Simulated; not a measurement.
## Gradients around a point defect in CdTe with iodine replacing Te

Defect: iodine replacing Te, cell charge +1, 54 atoms; a supercell of CdTe (zinc blende type, F-43m) built from a structure deposited in the COD, with the ions relaxed around the defect (PBE).

Space group F-43m (No. 216); a = 19.2300 Å.

```csv
site,Wyckoff,site symmetry,x,y,z
Cd1,16e,.3m,0.4105,0.0895,0.4105
Cd3,24g,2.mm,0.7500,0.0833,0.7500
Cd5,48h,..m,0.7517,0.9171,0.5829
Cd14,4d,-43m,0.7500,0.7500,0.7500
Cd18,16e,.3m,0.0839,0.5839,0.9161
I,4a,-43m,0.5000,0.0000,0.5000
Te29,48h,..m,0.6671,0.9982,0.6671
Te32,16e,.3m,0.8332,0.8332,0.6668
Te36,16e,.3m,0.1669,0.6669,0.8331
Te42,24f,2.mm,0.0000,0.6657,0.0000
```

One atom of each set is listed; the run and its k-mesh use a cell of 54 atoms with edges of 13.60, 13.60, 13.60 Å.

Method: Kohn–Sham DFT, r2SCAN, plane waves and PAW, scalar-relativistic, 500 eV cutoff, Γ-centred 2×2×2 k-points, Fermi–Dirac smearing 0.01 eV, cell charge +1.

Conventions: |V_zz| ≥ |V_yy| ≥ |V_xx|, η = (V_xx − V_yy)/V_zz, C_Q = eQV_zz/h.

Moments used: Q(127I) = -688.2 mb. A dash for C_Q marks nuclei without such a moment.

Q: What gradients do the nuclei at and around the defect feel?

A: The run is not spin-polarised.

```csv
site,atoms alike,distance (Å),to the next image (Å),V_zz (10²¹ V/m²),η,C_Q (MHz)
I,1,0.00,13.60,0.00,–,0
Cd1,4,2.98,11.29,13.91,0.00,–
Te29,12,4.54,9.05,4.11,0.07,–
Cd5,12,5.34,9.47,-1.21,0.82,–
Te42,6,6.43,10.13,1.04,0.24,–
Cd3,6,6.98,6.98,0.69,0.28,–
Te32,4,7.85,7.85,0.028,0.00,–
Te36,4,7.85,7.85,-0.55,0.00,–
Cd18,4,8.32,8.32,-0.58,0.00,–
Cd14,1,8.33,8.33,0.00,–,–
```

In the pure host every site is cubic and has no gradient, so all of these come from the defect and its images; values under about 0.05 can also be noise of the relaxation.

The impurity has 4 Cd at 2.98 Å.

The defect repeats with the cell of 54 atoms, so it feels its images. Cd3, Te32, Te36, Cd18 and Cd14 lie about as near to a second image as to the first, so V_zz and η there (zeros too) aren't those beside a lone defect. The relaxation keeps the site symmetry -43m of the start, so the impurity can't leave its site; a start off the site could end lower. A uniform background compensates the cell's charge. Without spin–orbit coupling the gradients at and beside I and Te can be off by some per cent, at some sites by more.

The run behind this (54 atoms in its input) took 6.2 min of wall time on 4 threads of Intel Xeon at 2.5 GHz (Skylake/Cascade Lake), with a peak memory of 9.1 GiB. The command was `dft run input.yaml --threads 4 --pin off --max-ram 10240MiB --backend cpu --events-out ev --progress --plain --runs-dir out`. The machine was shared, so the time is rough. The program was a development build.
